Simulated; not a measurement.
All numbers below come from DFT PBE, scalar-relativistic, plane waves, PAW. All cells share a 420 eV cutoff and Γ-centred k meshes spaced at most about 0.3 Å⁻¹ (about 0.25 or finer for metals, 2π included). No spin polarisation in the final relaxations.

All energies are static (0 K, no zero-point motion). All come from trial cells, and lower structures may exist.

Task: Which of these relaxed structures of CsHf3Cd is the lowest in energy?
A.

```xyz
5
Lattice="3.9140 2.2597 3.0030 -3.9140 2.2597 3.0030 0.0000 -4.5195 3.0030" Properties=species:S:1:pos:R:3 pbc="T T T"
Cs    0.0000    0.0000    0.4934
Hf    0.0000   -1.7026    6.2417
Hf   -1.4745    0.8513    6.2417
Hf    1.4745    0.8513    6.2417
Cd    0.0000    0.0000    3.8919
```

B.

```xyz
10
Lattice="7.5052 0.0000 0.0000 -3.7526 6.4997 0.0000 0.0000 0.0000 5.8196" Properties=species:S:1:pos:R:3 pbc="T T T"
Cs    0.0000    0.0000    0.0000
Cs    0.0000    0.0000    2.9098
Hf    0.0000    2.7531    1.4549
Hf    5.1210    1.3765    4.3647
Hf    1.3684    5.1232    1.4549
Hf    3.7526    3.7466    4.3647
Hf   -1.3684    5.1232    1.4549
Hf    2.3843    1.3765    4.3647
Cd    0.0000    4.3331    4.3647
Cd    3.7526    2.1666    1.4549
```

Result: A. It has space group R3m (No. 160); the next, B, with space group P6_3/mmc (No. 194), lies 268 meV/atom higher. Counting all near atoms (those within 1.25 times the shortest distance at each site; a plus sign parts nearer from farther groups), the lowest has Cs 13, Hf 4, Cd 6+1 and the next has Cs 8, Hf 2+4, Cd 6+6. Even the lowest lies +1.19 eV/atom against the elements.

Spin–orbit coupling, which can matter for Hf, is left out. A magnetic state wasn't ruled out in cells without spin, among them R3m. Cells relaxed within their symmetry can be saddle points. Some types were kept out of the candidates beforehand, so the set may lack a known form.

Of two of the runs behind this (PBE cell relaxation; inputs of 5 to 10 atoms), the shorter needed 32 s of wall time and the longer 1.9 min, on one thread of Intel Xeon 6975P-C (Granite Rapids). Launch command: `dft run input.yaml --threads 1 --pin off --max-ram 2560MiB --backend cpu --events-out ev --progress --plain --runs-dir out`. The hosts were shared, so the times are rough. The program was a development build.
